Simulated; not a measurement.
Si4P polymorphs, one row open

These are results of DFT PBE, scalar-relativistic, plane waves, PAW, not measurements. Settings: cutoff 420 eV, Γ-centred meshes spaced at most about 0.3 Å⁻¹, and about 0.25 Å⁻¹ or finer for metals (2π included), Gaussian smearing. No spin polarisation.

Temperature and zero-point effects are left out. Rows are sorted by volume; energies count from the lowest form computed. Coordination counts Si atoms around P (those within 1.25 times the shortest such distance or 1.15 times the sum of covalent radii, 1.27 where that leaves under three; a plus sign parts nearer from farther groups; the shortest distance is added where it exceeds 1.18 times the sum of covalent radii). The table shows 6 of 8 forms computed.

```tsv
row	form	source	atoms	coordination	V (Å³/atom)	gap on mesh (eV)	ΔE (meV/atom)
1	Fddd	invented	10	P 4+4	15.1	0	7
2	C2/m	invented	5	P 6	15.9	0	0
3	I4/mmm	invented	5	P 18 from 3.1 Å	16.9	0	299
4	Im-3m	invented	5	P 8	16.9	0	394
5	P6/mmm	invented	5	P 2+6	22.7	0	895
6	P-6m2	invented	5	P 3	23.0	0	?
```

The cell of row 6:

```
Si P
1.0
     3.67250    0.00000    0.00000
    -1.83625    3.18048    0.00000
     0.00000    0.00000    9.86095
Si P
4 1
Cartesian
  0.0000 2.1203 7.5174
  0.0000 2.1203 2.3435
  0.0000 2.1203 4.9305
  0.0000 2.1203 0.0000
  1.8363 1.0602 4.9305
```

Problem. How far above the lowest form does the open row lie?

Solution. 0.87 eV/atom, which puts it above row 4 and below row 5. Counting Si atoms around P, row 6 has P 3 and the lowest form (row 2) has P 6. Row 6 holds Si–Si units of three or more atoms (shortest 2.34 Å); the lowest form (row 2) holds Si–Si bonds in all directions (shortest 2.47 Å). Shaken at random and relaxed again, this cell falls into a cell with space group Fddd (No. 70), 0.87 eV/atom lower, so it is a saddle point or a shallow minimum.

An observed structure of this formula, if there is one, may be missing.

For metals, differences of a few meV/atom aren't resolved. Even the lowest of the cells shown lies +0.26 eV/atom against the elements. Cells without such a test can be saddle points. Some structure types and database cells were kept out of the candidates from the start, so a known form may be missing.
